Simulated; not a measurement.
# Transmission past a defect: W wire along [111], 4 atoms a period, Pt in place of one W

Aim: how much does this defect scatter, and at which energies?

Calculated with an electronic-structure code; DFT PBE, plane waves, PAW; relaxation of a wire's period, in the first sound run; inputs show where later runs differ.

## 1. Starting point

The cell holds 4 atoms: 4 W. Cell: a = 9.042 Å, b = 10.682 Å, c = 2.745 Å, α = 90.0°, β = 90.0°, γ = 90.0°. Vacuum lies along a and b. The structure's axis is c.

## 2. The relaxed wire

Band widths follow the bond lengths, so the wire is relaxed first. The atoms and the third cell vector are free; the box across stays fixed as vacuum. A Fermi-Dirac smearing is set since the result may be a metal. The pressure printed is a third of the stress's trace over the whole box, vacuum included; only the stress along the axis is relaxed.

The input, input.yaml:

```yaml
crystal:
  lattice:
    - [9.042, 0.0, 0.0]
    - [0.0, 10.682, 0.0]
    - [0.0, 0.0, 2.74530053]
  atoms:
    - { symbol: W, position: [0.376023004, 0.439444587, 0.0] }
    - { symbol: W, position: [0.376023004, 0.681748852, 0.333333333] }
    - { symbol: W, position: [0.62392485, 0.318292455, 0.333333333] }
    - { symbol: W, position: [0.62392485, 0.56059672, 0.666666667] }
kpoints:
  mp_grid: { grid: [1, 1, 30] }
scf:
  occupations: { method: fermi_dirac, width: 0.05 }
hamiltonian:
  xc: pbe
relax:
  cell: { fix: [a, b, alpha, beta, gamma] }
  max_steps: 60
```

Started as:

```
$ dft run input.yaml --threads 4 --pin off --max-ram 16384MiB --backend cpu --events-out ev --progress --plain --runs-dir out
```

Numbers of over 12 decimals in the logs are rounded to 6 here.

Output:

```text
Engine: dft, aarch64-unknown-linux-gnu
Pseudopotentials: kind: paw
Pseudopotential: W, paw, valence charge 14, recommended cutoff 420 eV (normal), W.paw
Functional definition: PBE
  parameter kappa = 0.804
  parameter beta = 0.066725
  exchange = pbe_x(kappa = kappa, mu = beta*pi^2/3)
  correlation = pbe_c(beta = beta)
Crystal: 4 atoms, lattice volume = 265.159 Å³
Basis set: ecut = 420 eV, 5213 PW (Γ), exchange–correlation on 128×144×40 points (8 copies of the dense FFT grid, shifted against one another)
Bands: 34, of which v1, the nominal top of the filled ones, is band 28 counted from 1 (27 counted from 0)
Symmetry: 2 space group operations
Space group: P-1 (ITA 2), of the structure as read, at distance tolerance 6.4e-5 Å
k-points: 16 of 30
Non-local potential: W, projectors of the file, l = 0: 3, l = 1: 2, l = 2: 2, l = 3: 1
PAW form: soft (Blöchl's): semilocal exchange-correlation on the pseudo side does not see the compensation charge
PAW one-centre angular grid: W, 590 points (default); XC on 64 Gauss nodes
Initial density: superposition of atomic densities (neutral atoms: chi_scale 0, normalization atom), corrected by the library's trained network
Initial wavefunctions: pseudopotential atomic-orbital guess
Functional: x = pbe(κ = 0.804, μ = 0.219515), c = pbe(β = 0.066725)
SCF iter   1: F=—  HF=-41527.768409 eV  |F-HF|=—  |Δ(HF+E_count)|=         —  Δρ=5.20e-3  dr2=9.16e-2  ethr=1.77e-3  ⟨swp⟩=7.4  Hψ=2471  notcnv=0
preconditioner: auto → LDOS  [metal: Δε(μ)=0.021 eV  Ē_g=3.155 eV  σ=0.050 eV  W_gap=0.11  n_scr=32 (ndim 8)  ℏωp=11.2 eV  f_vac=0.528  D(μ)=8.83/eV (n_scr^D=60)  β→1.0]
SCF iter   2: F=—  HF=-41527.771975 eV  |F-HF|=—  |Δ(HF+E_count)|=   3.57e-3  Δρ=3.03e-3  dr2=3.97e-2  ethr=1.64e-4  ⟨swp⟩=3.5  Hψ=1232  notcnv=0
SCF iter   3: F=—  HF=-41527.766123 eV  |F-HF|=—  |Δ(HF+E_count)|=   5.85e-3  Δρ=9.03e-4  dr2=8.26e-3  ethr=7.10e-5  ⟨swp⟩=3.1  Hψ=1004  notcnv=0
SCF iter   4: F=—  HF=-41527.765489 eV  |F-HF|=—  |Δ(HF+E_count)|=   6.34e-4  Δρ=4.46e-4  dr2=1.02e-3  ethr=1.47e-5  ⟨swp⟩=2.0  Hψ=742  notcnv=0
SCF iter   5: F=—  HF=-41527.765369 eV  |F-HF|=—  |Δ(HF+E_count)|=   1.20e-4  Δρ=1.31e-4  dr2=2.14e-4  ethr=1.83e-6  ⟨swp⟩=2.0  Hψ=751  notcnv=0
SCF iter   6: F=—  HF=-41527.765382 eV  |F-HF|=—  |Δ(HF+E_count)|=   1.28e-5  Δρ=5.86e-5  dr2=1.85e-5  ethr=3.81e-7  ⟨swp⟩=2.0  Hψ=733  notcnv=0
SCF iter   7: F=—  HF=-41527.765488 eV  |F-HF|=—  |Δ(HF+E_count)|=   1.06e-4  Δρ=1.40e-5  dr2=1.01e-6  ethr=3.30e-8  ⟨swp⟩=2.0  Hψ=736  notcnv=0
SCF iter   8: F=—  HF=-41527.765489 eV  |F-HF|=—  |Δ(HF+E_count)|=   5.81e-7  Δρ=4.36e-6  dr2=1.10e-7  ethr=1.80e-9  ⟨swp⟩=2.4  Hψ=794  notcnv=0
SCF iter   9: F=-41527.765489 eV  HF=-41527.765489 eV  |F-HF|=1.09e-9  |Δ(HF+E_count)|=   1.70e-8  Δρ=1.23e-6  dr2=8.70e-9  ethr=1.79e-10  ⟨swp⟩=5.1  Hψ=2066  notcnv=0
SCF 1 converged in 9 iterations: F = -41527.765489 eV  dr2 = 8.70e-9
  greatest PAW one-centre occupation: 1.000 electrons in one spin orbital (limit 2), on the W atom at site 2 (counted from 0), in its partial waves of l = 0
relax step   1: F+E_penalty+E_count = -41527.76548892 eV  Δ(F+E_penalty+E_count) = +0.000e0 eV  max|allowed force component| = 3.080e0 eV/Å  Δτ_max = 0.0000 Å  P = -7.816 GPa  Ω = 265.159 Å³  fix = [a, b, alpha, beta, gamma]  reactions: a -6.053, b -8.473 GPa; alpha +0.612, beta +1.033, gamma -2.054 GPa/rad  (9 SCF iters, dr2 threshold 1.00e-7 eV, accepted)
Crystal: 4 atoms, lattice volume = 259.741 Å³
Basis set: ecut = 420 eV, 5101 PW (Γ), exchange–correlation on 128×144×40 points (8 copies of the dense FFT grid, shifted against one another)
Initial density: handed on by an earlier stage of this run
Initial wavefunctions: those handed on with the density
SCF iter   1: F=—  HF=-41529.657831 eV  |F-HF|=—  |Δ(HF+E_count)|=         —  Δρ=1.96e-2  dr2=3.68e0  ethr=3.10e-3  ⟨swp⟩=10.2  Hψ=2866  notcnv=0
preconditioner: auto → LDOS  [metal: Δε(μ)=0.088 eV  Ē_g=4.085 eV  σ=0.050 eV  W_gap=0.41  n_scr=32 (ndim 8)  ℏωp=11.3 eV  f_vac=0.568  D(μ)=2.22/eV (n_scr^D=10)  β→1.0]
SCF iter   2: F=—  HF=-41533.512717 eV  |F-HF|=—  |Δ(HF+E_count)|=    3.85e0  Δρ=5.42e-2  dr2=4.48e1  ethr=3.10e-3  ⟨swp⟩=4.4  Hψ=1491  notcnv=0  defer=1  recentre
SCF iter   3: F=—  HF=-41529.205076 eV  |F-HF|=—  |Δ(HF+E_count)|=    4.31e0  Δρ=7.33e-3  dr2=4.12e-1  ethr=3.10e-3  ⟨swp⟩=4.4  Hψ=1515  notcnv=0  defer=3
SCF iter   4: F=—  HF=-41529.161814 eV  |F-HF|=—  |Δ(HF+E_count)|=   4.33e-2  Δρ=1.67e-3  dr2=1.60e-2  ethr=7.36e-4  ⟨swp⟩=3.2  Hψ=926  notcnv=0  defer=2
SCF iter   5: F=—  HF=-41529.159497 eV  |F-HF|=—  |Δ(HF+E_count)|=   2.32e-3  Δρ=4.74e-4  dr2=5.20e-4  ethr=2.85e-5  ⟨swp⟩=2.9  Hψ=1034  notcnv=0  defer=2
SCF iter   6: F=—  HF=-41529.159927 eV  |F-HF|=—  |Δ(HF+E_count)|=   4.30e-4  Δρ=1.62e-4  dr2=1.57e-4  ethr=9.28e-7  ⟨swp⟩=3.1  Hψ=1144  notcnv=0  defer=2
SCF iter   7: F=—  HF=-41529.160022 eV  |F-HF|=—  |Δ(HF+E_count)|=   9.54e-5  Δρ=5.46e-5  dr2=2.60e-5  ethr=2.80e-7  ⟨swp⟩=2.0  Hψ=736  notcnv=0  defer=2
SCF iter   8: F=—  HF=-41529.160025 eV  |F-HF|=—  |Δ(HF+E_count)|=   2.67e-6  Δρ=1.97e-5  dr2=2.22e-6  ethr=4.64e-8  ⟨swp⟩=2.0  Hψ=738  notcnv=0  defer=2
SCF iter   9: F=-41529.160025 eV  HF=-41529.160025 eV  |F-HF|=3.56e-8  |Δ(HF+E_count)|=   3.90e-7  Δρ=4.87e-6  dr2=7.97e-8  ethr=7.14e-10  ⟨swp⟩=6.0  Hψ=2282  notcnv=0
SCF 2 converged in 9 iterations: F = -41529.160025 eV  dr2 = 7.97e-8
relax step   2: F+E_penalty+E_count = -41529.16002548 eV  Δ(F+E_penalty+E_count) = -1.395e0 eV  max|allowed force component| = 1.587e0 eV/Å  Δτ_max = 0.1950 Å  P = +1.119 GPa  Ω = 259.741 Å³  energy of the carried Pulay correction = +4.503e-4 eV  fix = [a, b, alpha, beta, gamma]  reactions: a +1.947, b +0.474 GPa; alpha +0.454, beta +0.758, gamma -1.228 GPa/rad  (9 SCF iters, dr2 threshold 4.00e-7 eV, accepted)
Crystal: 4 atoms, lattice volume = 258.836 Å³
Basis set: ecut = 420 eV, 5093 PW (Γ), exchange–correlation on 128×144×40 points (8 copies of the dense FFT grid, shifted against one another)
iter 1 solved again at ethr=3.63e-4 eV; its pass at ethr=3.10e-3 eV (dr2=2.03e-1 eV) is discarded
SCF iter   1: F=—  HF=-41529.308985 eV  |F-HF|=—  |Δ(HF+E_count)|=         —  Δρ=7.28e-3  dr2=2.06e-1  ethr=3.63e-4  ⟨swp⟩=2.0  Hψ=3029  notcnv=0
preconditioner: auto → LDOS  [metal: Δε(μ)=0.053 eV  Ē_g=3.763 eV  σ=0.050 eV  W_gap=0.26  n_scr=32 (ndim 8)  ℏωp=11.3 eV  f_vac=0.564  D(μ)=4.62/eV (n_scr^D=22)  β→1.0]
SCF iter   2: F=—  HF=-41529.312021 eV  |F-HF|=—  |Δ(HF+E_count)|=   3.04e-3  Δρ=4.22e-3  dr2=1.50e-1  ethr=3.63e-4  ⟨swp⟩=3.6  Hψ=1235  notcnv=0
[...]
relax step  20: F+E_penalty+E_count = -41529.35092438 eV  Δ(F+E_penalty+E_count) = -3.338e-4 eV  max|allowed force component| = 4.701e-2 eV/Å  Δτ_max = 0.0707 Å  P = -0.073 GPa  Ω = 259.171 Å³  energy of the carried Pulay correction = +4.984e-4 eV  fix = [a, b, alpha, beta, gamma]  reactions: a +0.101, b -0.227 GPa; alpha -0.025, beta +0.025, gamma -0.012 GPa/rad  (9 SCF iters, dr2 threshold 1.54e-8 eV, accepted)
relax step  21: F+E_penalty+E_count = -41529.35109552 eV  Δ(F+E_penalty+E_count) = -1.711e-4 eV  max|allowed force component| = 4.558e-2 eV/Å  Δτ_max = 0.0262 Å  P = -0.068 GPa  Ω = 259.130 Å³  energy of the carried Pulay correction = +5.019e-4 eV  fix = [a, b, alpha, beta, gamma]  reactions: a +0.103, b -0.225 GPa; alpha +0.027, beta +0.002, gamma -0.024 GPa/rad  (7 SCF iters, dr2 threshold 1.38e-7 eV, accepted)
relax step  22: F+E_penalty+E_count = -41529.35126613 eV  Δ(F+E_penalty+E_count) = -1.706e-4 eV  max|allowed force component| = 2.899e-2 eV/Å  Δτ_max = 0.0137 Å  P = +0.043 GPa  Ω = 259.070 Å³  energy of the carried Pulay correction = +5.070e-4 eV  fix = [a, b, alpha, beta, gamma]  reactions: a +0.151, b -0.043 GPa; alpha +0.029, beta +0.011, gamma +0.016 GPa/rad  (7 SCF iters, dr2 threshold 1.30e-7 eV, accepted)
relax step  23: F+E_penalty+E_count = -41529.35142952 eV  Δ(F+E_penalty+E_count) = -1.634e-4 eV  max|allowed force component| = 7.741e-3 eV/Å  Δτ_max = 0.0189 Å  P = +0.025 GPa  Ω = 259.056 Å³  energy of the carried Pulay correction = +5.082e-4 eV  fix = [a, b, alpha, beta, gamma]  reactions: a +0.185, b -0.124 GPa; alpha +0.012, beta +0.001, gamma +0.010 GPa/rad  (7 SCF iters, dr2 threshold 5.25e-8 eV, accepted)
relax step  24: F+E_penalty+E_count = -41529.35112722 eV  Δ(F+E_penalty+E_count) = +3.023e-4 eV  max|allowed force component| = 9.161e-2 eV/Å  Δτ_max = 0.0805 Å  P = -0.144 GPa  Ω = 259.011 Å³  energy of the carried Pulay correction = +5.120e-4 eV  fix = [a, b, alpha, beta, gamma]  (12 SCF iters, rejected (line search))
relax step  25: F+E_penalty+E_count = -41529.35153678 eV  Δ(F+E_penalty+E_count) = -1.073e-4 eV  max|allowed force component| = 8.109e-3 eV/Å  Δτ_max = 0.0280 Å  P = +0.021 GPa  Ω = 259.038 Å³  energy of the carried Pulay correction = +5.097e-4 eV  fix = [a, b, alpha, beta, gamma]  reactions: a +0.179, b -0.128 GPa; alpha +0.011, beta -0.002, gamma +0.019 GPa/rad  (11 SCF iters, accepted)
relax step  26: F+E_penalty+E_count = -41529.35123553 eV  Δ(F+E_penalty+E_count) = +3.012e-4 eV  max|allowed force component| = 9.236e-2 eV/Å  Δτ_max = 0.0991 Å  P = -0.143 GPa  Ω = 259.009 Å³  energy of the carried Pulay correction = +5.122e-4 eV  fix = [a, b, alpha, beta, gamma]  (13 SCF iters, rejected (line search))
relax step  27: F+E_penalty+E_count = -41529.35161340 eV  Δ(F+E_penalty+E_count) = -7.663e-5 eV  max|allowed force component| = 7.626e-3 eV/Å  Δτ_max = 0.0226 Å  P = +0.019 GPa  Ω = 259.045 Å³  energy of the carried Pulay correction = +5.091e-4 eV  fix = [a, b, alpha, beta, gamma]  reactions: a +0.177, b -0.127 GPa; alpha +0.013, beta +0.002, gamma +0.017 GPa/rad  (12 SCF iters, accepted)
Basis set: ecut = 420 eV, 5093 PW (Γ), exchange–correlation on 128×144×36 points (8 copies of the dense FFT grid, shifted against one another)
Initial wavefunctions: pseudopotential atomic-orbital guess (no wavefunctions were taken with the density)
iter 1 solved again at ethr=9.56e-8 eV; its pass at ethr=3.10e-3 eV (dr2=5.35e-5 eV) is discarded
SCF iter   1: F=—  HF=-41529.350799 eV  |F-HF|=—  |Δ(HF+E_count)|=         —  Δρ=3.59e-5  dr2=4.59e-7  ethr=9.56e-8  ⟨swp⟩=4.5  Hψ=4392  notcnv=0
preconditioner: auto → LDOS  [metal: Δε(μ)=0.048 eV  Ē_g=3.819 eV  σ=0.050 eV  W_gap=0.23  n_scr=32 (ndim 8)  ℏωp=11.3 eV  f_vac=0.561  D(μ)=4.55/eV (n_scr^D=22)  β→1.0]
SCF iter   2: F=—  HF=-41529.351063 eV  |F-HF|=—  |Δ(HF+E_count)|=   2.64e-4  Δρ=3.99e-6  dr2=2.18e-8  ethr=8.19e-10  ⟨swp⟩=3.0  Hψ=1123  notcnv=0
SCF iter   3: F=—  HF=-41529.351063 eV  |F-HF|=—  |Δ(HF+E_count)|=   3.83e-9  Δρ=1.31e-6  dr2=6.24e-9  ethr=3.90e-11  ⟨swp⟩=3.0  Hψ=1119  notcnv=0
SCF iter   4: F=—  HF=-41529.351063 eV  |F-HF|=—  |Δ(HF+E_count)|=   1.29e-9  Δρ=3.54e-7  dr2=9.70e-10  ethr=1.11e-11  ⟨swp⟩=2.7  Hψ=931  notcnv=0
SCF iter   5: F=—  HF=-41529.351063 eV  |F-HF|=—  |Δ(HF+E_count)|=  8.73e-11  Δρ=1.01e-7  dr2=1.23e-10  ethr=1.73e-12  ⟨swp⟩=2.0  Hψ=731  notcnv=0
SCF iter   6: F=-41529.351063 eV  HF=-41529.351063 eV  |F-HF|=0.00e0  |Δ(HF+E_count)|=  7.28e-12  Δρ=4.48e-8  dr2=1.08e-11  ethr=1.00e-12  ⟨swp⟩=5.2  Hψ=2077  notcnv=0
SCF 28 converged in 6 iterations: F = -41529.351063 eV  dr2 = 1.08e-11
relax step  28: F+E_penalty+E_count = -41529.35106277 eV  Δ(F+E_penalty+E_count) = +5.506e-4 eV  max|allowed force component| = 7.618e-3 eV/Å  Δτ_max = 0.0000 Å  P = +0.021 GPa  Ω = 259.045 Å³  fix = [a, b, alpha, beta, gamma]  reactions: a +0.179, b -0.124 GPa; alpha +0.013, beta +0.002, gamma +0.018 GPa/rad  stress off target by 8.73e-3 GPa on what of the cell is left free  SCF on the basis re-selected at this cell (its energy is not comparable with the rows above)  (6 SCF iters)
basis re-selected at this cell: Δ(F+E_penalty+E_count) = +5.506e-4 eV, ΔP = +0.002 GPa vs the last step (what re-selecting the basis moved, of the pressure what is left beyond the Pulay correction that the steps carried, after the strain that the cell walked since its last selection, with what the two solves' SCF thresholds leave and, on support functions, any second-order correction that the steps lacked; it is no measure of the basis error at this ecutwfc). The dense FFT grid was sized anew with the basis: this SCF ran on 64×72×18 points, the steps before it on 64×72×20, so part of this shift can come from that change (see relax.cell in the input reference). [rest of the remark cut]
SCF converged after 6 iterations
Free energy (F): -41529.351063 eV
Harris-Foulkes:  -41529.351063 eV  (|F-HF|=0.00e0)
Internal energy: -41529.313141 eV  (E = F + TS)
E sigma→0 (E₀):  -41529.332102 eV
Entropy (-TS):   -0.037922 eV (-9.481 meV/atom)
Fermi energy:    2.420783 eV
--- Per-component energies (eV) ---
  E_band       = -1423.791700
  E_kinetic    = 1790.183520
  E_local      = -16883.161611  (includes V_loc(G=0)·N_el)
  E_nonlocal   = 16.024878
  E_hartree    = 7548.037444
  E_xc         = -1057.240857
  E_vxc        = -941.249251  (∫ρ·V_xc dr)
  E_paw        = -34252.263716  (= ΣΔE_a)
  E_vpaw       = -501.663970  (= ΣTr[D̂ρ^β])
  E_aug_tail   = -0.000244  (compensation charges beyond the density's cutoff)
  E_ewald      = 1309.107445
  E_smearing   = -0.037922  (= −TS)
  E_closure    = 0.000000  (closes the sum)
  Σ components = -41529.351063   (vs F -41529.351063, Δ=0.00e0)
--- Forces (eV/Å), atoms counted from 1 ---
  atom   1  W     -0.00067308     0.00761789    -0.00010961
  atom   2  W     -0.00299616    -0.00227421    -0.00235132
  atom   3  W      0.00299616     0.00227421     0.00235132
  atom   4  W      0.00067308    -0.00761789     0.00010961
  max |Σ_I F_I| component: 2.17e-19 eV/Å
--- Stress (GPa, compression-positive) ---
        0.179204      -0.017581      -0.001733
       -0.017581      -0.124032      -0.013367
       -0.001733      -0.013367       0.008730
  P = ⅓ Tr σ = 0.0213 GPa (0.213 kbar)
--- Relaxed structure (27 steps of the walk, 22 accepted, 1 SCFs on fresh bases) ---
  F+E_penalty+E_count = -41529.35106277 eV   max|allowed force component| = 7.618e-3 eV/Å   (the final SCF, on the basis selected at the relaxed cell)
  cell:  # Å, volume = 259.0451 Å³
    - [9.042, 0, 0]
    - [0, 10.682, 0]
    - [0, 0, 2.681997]
  atoms:
    - { symbol: W, position: [0.365566, 0.492112, 0.040759] }
    - { symbol: W, position: [0.484780, 0.687832, 0.333409] }
    - { symbol: W, position: [0.515168, 0.312209, 0.333258] }
    - { symbol: W, position: [0.634382, 0.507929, 0.625908] }
```

Elapsed: 72 s, on 4 threads of Arm Neoverse V1, shared host; peak memory 0.6 GiB; 4.5 min of CPU time.

The steps of the relaxation (22 of 28):

| step | energy less that of the first step (eV) | largest force component (eV/Å) | pressure (GPa) | volume (Å³) |
| --- | --- | --- | --- | --- |
| 1 | 0.0000 | 3.0800 | -7.82 | 265.16 |
| 2 | -1.3945 | 1.5868 | 1.12 | 259.74 |
| 4 | -1.5634 | 0.1943 | 0.07 | 259.20 |
| 5 | -1.5670 | 0.0245 | 0.06 | 259.49 |
| 6 | -1.5719 | 0.0198 | 0.05 | 259.46 |
| 7 | -1.5683 | 0.3679 | -0.69 | 259.39 |
| 9 | -1.5765 | 0.1304 | -0.15 | 258.66 |
| 10 | -1.5784 | 0.0957 | -0.12 | 259.12 |
| 11 | -1.5813 | 0.0385 | 0.04 | 259.30 |
| 13 | -1.5828 | 0.0059 | 0.03 | 259.25 |
| 14 | -1.5826 | 0.1637 | -0.24 | 259.20 |
| 15 | -1.5835 | 0.0233 | 0.02 | 259.09 |
| 16 | -1.5840 | 0.0583 | -0.05 | 259.03 |
| 18 | -1.5847 | 0.0401 | -0.04 | 259.05 |
| 19 | -1.5851 | 0.0157 | 0.02 | 259.19 |
| 20 | -1.5854 | 0.0470 | -0.07 | 259.17 |
| 22 | -1.5858 | 0.0290 | 0.04 | 259.07 |
| 23 | -1.5859 | 0.0077 | 0.02 | 259.06 |
| 24 | -1.5856 | 0.0916 | -0.14 | 259.01 |
| 25 | -1.5860 | 0.0081 | 0.02 | 259.04 |
| 27 | -1.5861 | 0.0076 | 0.02 | 259.05 |
| 28* | -1.5856 | 0.0076 | 0.02 | 259.05 |

Relaxation steps marked * repeat the geometry before them on a plane-wave basis chosen anew for their cell, so energy and pressure can jump there. Other such steps can lie between the rows shown. Relaxation steps 7, 12, 14, 24, 26 were tried and not accepted.

Forces are held to the 2 operations that the run works with; a distortion that breaks them can't arise in this run.

| cell as run | before | after | change |
| --- | --- | --- | --- |
| c (Å) | 2.745 | 2.682 | -2.3 % |

The atoms that moved most (Å, along periodic axes as changes of fractional coordinates times the final cell, across vacuum about the mean position):

| atom | dx | dy | dz | length |
| --- | --- | --- | --- | --- |
| W2 | 0.983 | 0.065 | 0.000 | 0.986 |
| W3 | -0.983 | -0.065 | 0.000 | 0.986 |
| W4 | 0.095 | -0.563 | -0.109 | 0.581 |
| W1 | -0.095 | 0.563 | 0.109 | 0.581 |

Final coordinates:

```xyz
4
Lattice="9.0420 0.0000 0.0000 0.0000 10.6820 0.0000 0.0000 0.0000 2.6820" Properties=species:S:1:pos:R:3
W     3.3054    5.2567    0.1093
W     4.3834    7.3474    0.8942
W     4.6581    3.3350    0.8938
W     5.7361    5.4257    1.6787
```

This step gave:

```yaml
energy_at_zero_smearing: -41529.3321 eV
cell_length_along_the_wire: 2.682 Å
```

The cell's length comes to 2.682 Å with spin left out.

[end of part 1 of 4]

[Logs are printed without paths, hosts, clocks, repeated set-up lines and the standing remarks that a program may print on its own settings, such as how far it seeks lower states.]

[Hosts, paths, dates, database ids (printed as entryN), source tags and the programs' standing remarks are cut or masked in the printed files.]
